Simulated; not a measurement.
**Cu$_{3}$N: from a first guess to the relaxed D03 type**

First guess:

```
CELL_PARAMETERS angstrom
0.00000 2.85811 2.85811
2.85811 0.00000 2.85811
2.85811 2.85811 0.00000
ATOMIC_POSITIONS crystal
N 0.00000 0.00000 0.00000
Cu 0.50000 0.50000 0.50000
Cu 0.25000 0.25000 0.25000
Cu 0.75000 0.75000 0.75000
```

Level of theory: DFT, PBE, PAW with the program's default frozen-core files, scalar-relativistic.

Cell and atoms relax within the symmetry of the start on a 11×11×11 k mesh with 0.05 eV Fermi–Dirac smearing.

The start is built from a prototype, known or not as a phase of this compound; the cutoff is 420 eV.

**Question.** What is the pressure of the first guess?

**Answer.** -8.84 GPa.

**Question.** What does it relax to?

**Answer.** a = 5.580 Å, b = 5.580 Å, c = 5.580 Å, α = 90.00°, β = 90.00°, γ = 90.00° (conventional cell), 10.86 Å³ per atom:
```cif
data_structure
_symmetry_space_group_name_H-M 'Fm-3m'
_symmetry_Int_Tables_number 225
_cell_length_a 5.5797
_cell_length_b 5.5797
_cell_length_c 5.5797
_cell_angle_alpha 90.000
_cell_angle_beta 90.000
_cell_angle_gamma 90.000
_cell_volume 173.71
loop_
_atom_site_label
_atom_site_type_symbol
_atom_site_symmetry_multiplicity
_atom_site_Wyckoff_symbol
_atom_site_fract_x
_atom_site_fract_y
_atom_site_fract_z
_atom_site_occupancy
N1 N 4 a 0.00000 0.00000 0.00000 1
Cu1 Cu 4 b 0.50000 0.00000 0.00000 1
Cu2 Cu 8 c 0.25000 0.75000 0.75000 1
```

**Question.** How much energy does the relaxation release?

**Answer.** 24 meV/atom.

Cost: the run behind this (4 atoms in its input) took 15 s of wall time on one thread (processor not recorded). Launch command: `dft run input.yaml --threads 1 --pin off --max-ram 3072MiB --backend cpu --events-out ev --progress --plain --runs-dir out`. The program was a development build.
